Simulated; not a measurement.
## A plane-wave run on Li7NiF8

input.yaml

```yaml
crystal:
  lattice:
    - [0.0, 4.01702547, 4.01702547]
    - [4.01702547, 0.0, 4.01702547]
    - [4.01702547, 4.01702547, 0.0]
  atoms:
    - { symbol: Ni, position: [0.0, 0.0, 0.0], spin: 2.0 }
    - { symbol: Li, position: [0.0, 0.0, 0.5] }
    - { symbol: Li, position: [0.0, 0.5, 0.0] }
    - { symbol: Li, position: [0.0, 0.5, 0.5] }
    - { symbol: Li, position: [0.5, 0.0, 0.0] }
    - { symbol: Li, position: [0.5, 0.0, 0.5] }
    - { symbol: Li, position: [0.5, 0.5, 0.0] }
    - { symbol: Li, position: [0.5, 0.5, 0.5] }
    - { symbol: F, position: [0.25, 0.25, 0.25] }
    - { symbol: F, position: [0.251686932, 0.251686932, 0.748313068] }
    - { symbol: F, position: [0.251686932, 0.748313068, 0.251686932] }
    - { symbol: F, position: [0.251686932, 0.748313068, 0.748313068] }
    - { symbol: F, position: [0.748313068, 0.251686932, 0.251686932] }
    - { symbol: F, position: [0.748313068, 0.251686932, 0.748313068] }
    - { symbol: F, position: [0.748313068, 0.748313068, 0.251686932] }
    - { symbol: F, position: [0.75, 0.75, 0.75] }
kpoints:
  mp_grid: { grid: [5, 5, 5], shift: [0, 0, 0] }
magnetization:
  spin_polarized: true
scf:
  occupations: { method: fermi_dirac }
  lower_state_search: "off"
  max_iter: 200
hamiltonian:
  pseudopotentials: { kind: paw }
  xc: pbe
  hubbard:
    projectors: all-electron-ortho-atomic
    sites: [{ species: Ni, l: d, u_eff: 4.78 }]
basis:
  ecutwfc: 420
  fft_grid_basis: typed
total_charge: 1
output:
  forces: true
  stress: true
  eigenvalues: true
  populations: true
  elf: true
  write_potential: true
  volumetric_format: npy
  dos:
    e_range: [-12, 8]
    de: 0.05
    projected: { site_lists: { F: [F], Li: [Li], Ni: [Ni] } }
checkpoint:
  read: saved_state
```

The saved state is an earlier solution for the same cell, perhaps on another mesh. Magnetic state (reached from a saved solution, and it need not be the lowest): Ni1 up.

Excerpt of what it printed:

```
Ni: projections on atomic orbitals take those of the free atom [Ne] 3s2 3p6 3d8 4s2, of charge +0.00 (hamiltonian.pseudopotentials.projection_atoms); the dataset's partial waves leave at most 1.6e-6 of an orbital's norm unspanned inside its sphere
Li: projections on atomic orbitals take those of the free atom 1s2 2s1, of charge +0.00 (hamiltonian.pseudopotentials.projection_atoms); the dataset's partial waves leave at most 8.9e-11 of an orbital's norm unspanned inside its sphere
F: projections on atomic orbitals take those of the free atom [He] 2s2 2p5, of charge +0.00 (hamiltonian.pseudopotentials.projection_atoms); the dataset's partial waves leave at most 1.6e-8 of an orbital's norm unspanned inside its sphere
Pseudopotentials: kind: paw
Pseudopotential: Ni, paw, valence charge 18, recommended cutoff 420 eV (normal), Ni.paw
Pseudopotential: Li, paw, valence charge 3, recommended cutoff 420 eV (normal), Li.paw
Pseudopotential: F, paw, valence charge 7, recommended cutoff 420 eV (normal), F.paw
Functional definition: PBE
  exchange = pbe_x(kappa = kappa, mu = beta*pi^2/3)
  correlation = pbe_c(beta = beta)
Crystal: 16 atoms, lattice volume = 129.641 Å³
Basis set: ecut = 420 eV, 2637 PW (Γ), exchange–correlation on 80×80×80 points (8 copies of the dense FFT grid, shifted against one another)
Bands: 64, of which v1, the nominal top of the filled ones, is band 47 counted from 1 (46 counted from 0)
Symmetry: 48 space group operations
Space group: Fm-3m (ITA 225), of the structure as read, at distance tolerance 5.1e-5 Å
Magnetic group: BNS 225.116 (UNI 1618), of the structure as read, at distance tolerance 5.1e-5 Å
k-points: 10 of 125
Initial density: read from a saved state, or passed on in memory by an earlier SCF of this step, an earlier step, the calling program or the single point that the run made first
Starting moments: Σ|m| = 2 μB on 1 of 16 sites; this step starts from the density that it was given
Functional: x = pbe(κ = 0.804, μ = 0.2195), c = pbe(β = 0.0667)
SCF iter   1: F=—  Δρ=2.15e-2  dr2=3.76e-2  dr2_m=1.50e-1  M=2.000 μB ∫|m|=2.111 μB
SCF iter   2: F=—  Δρ=8.12e-3  dr2=1.89e-2  dr2_m=6.53e-4  M=2.000 μB ∫|m|=2.059 μB
SCF iter   3: F=—  Δρ=1.07e-3  dr2=1.04e-3  dr2_m=1.01e-5  M=2.000 μB ∫|m|=2.055 μB
SCF iter   4: F=—  Δρ=3.69e-4  dr2=2.72e-4  dr2_m=1.26e-6  M=2.000 μB ∫|m|=2.054 μB
SCF iter   5: F=—  Δρ=9.82e-5  dr2=1.21e-5  dr2_m=3.22e-7  M=2.000 μB ∫|m|=2.054 μB
SCF iter   6: F=—  Δρ=2.72e-5  dr2=1.66e-6  dr2_m=1.35e-8  M=2.000 μB ∫|m|=2.054 μB
SCF iter   7: F=—  Δρ=1.12e-5  dr2=3.34e-7  dr2_m=1.98e-8  M=2.000 μB ∫|m|=2.054 μB
SCF iter   8: F=—  Δρ=8.33e-6  dr2=2.03e-7  dr2_m=1.87e-8  M=2.000 μB ∫|m|=2.054 μB
SCF iter   9: F=-13765.6569 eV  Δρ=4.76e-6  dr2=4.21e-8  dr2_m=3.30e-9  M=2.000 μB ∫|m|=2.054 μB
SCF iter  10: F=-13765.6569 eV  Δρ=1.34e-6  dr2=3.82e-9  dr2_m=6.94e-10  M=2.000 μB ∫|m|=2.054 μB
Magnetization: 2.0000 μB (48.0000 up, 46.0000 down)
Absolute magnetization: 2.0529 μB (∫|ρ↑−ρ↓|, with the PAW one-centre terms)
Spin contamination: 0.0013 ħ² per cell (⟨S²⟩ above its minimum at these occupations)
Per-site moments (μB) at R_I (Å): [(1.7356, 0.8341), (-0.0002, 0.8285), (-0.0002, 0.8285), (-0.0002, 0.8285), (-0.0002, 0.8285), (-0.0002, 0.8285), (-0.0002, 0.8285), (0.0040, 0.8229), (-8.149e-5, 0.8285), (0.0316, 0.8229), (0.0316, 0.8229), (0.0316, 0.8229), (0.0316, 0.8229), (0.0316, 0.8229), (0.0316, 0.8229), (-8.149e-5, 0.8285)]
Free energy (F): -13765.6569 eV
Harris-Foulkes:  -13765.6569 eV  (|F-HF|=9.00e-10)
Internal energy: -13765.6569 eV  (E = F + TS)
E sigma→0 (E₀):  -13765.6569 eV
Fermi energy:    5.4453 eV
--- Per-component energies (eV) ---
  E_band       = -1304.7747
  E_kinetic    = 2085.4466
  E_local      = -10001.9774  (includes V_loc(G=0)·N_el)
  E_nonlocal   = 997.0271
  E_hartree    = 3900.2313
  E_xc         = -796.7235
  E_vxc        = -1022.2238  (∫ρ·V_xc dr)
  E_hubbard    = 0.4958  (on-site DFT+U / exact-exchange correction)
  E_vhub       = -18.6342  (the Hubbard potential's part of the band-sum identity)
  E_paw        = -3383.6592  (= ΣΔE_a)
  E_vpaw       = -1144.8962  (= ΣTr[D̂ρ^β])
  E_aug_tail   = 0.0188  (compensation charges beyond the density's cutoff)
  E_ewald      = -6566.5163
  E_smearing   =  0.0000  (= −TS)
  E_deformation_potential = 16.7360  (in the stress; not in F)
--- Stress (GPa, compression-positive) ---
       14.3169       0.0000       0.0000
        0.0000      14.3169       0.0000
        0.0000       0.0000      14.3169
  P = ⅓ Tr σ = 14.3169 GPa (143.169 kbar)
--- Löwdin populations: 16 sites ---
  site symbol       q [e]    m [muB]
     0     Ni     16.6243     1.7609
     1     Li      2.2204    -0.0002
     2     Li      2.2204    -0.0002
     3     Li      2.2204    -0.0002
     4     Li      2.2204    -0.0002
     5     Li      2.2204    -0.0002
     6     Li      2.2204    -0.0002
     7     Li      2.2050     0.0022
     8      F      7.7114     0.0000
     9      F      7.6655     0.0394
    10      F      7.6655     0.0394
    11      F      7.6655     0.0394
    12      F      7.6655     0.0394
    13      F      7.6655     0.0394
    14      F      7.6655     0.0394
    15      F      7.7114     0.0000
  spilling = 0.0046 (of n_electrons = 94.0000)
```

Origin: a cell with a point defect, so it need not be a known compound. Caveats: charged cell with a uniform background.

Cost: the run behind this (16 atoms in its input) took 5.9 s of wall time on 2 threads (processor not recorded). The program was a development build.
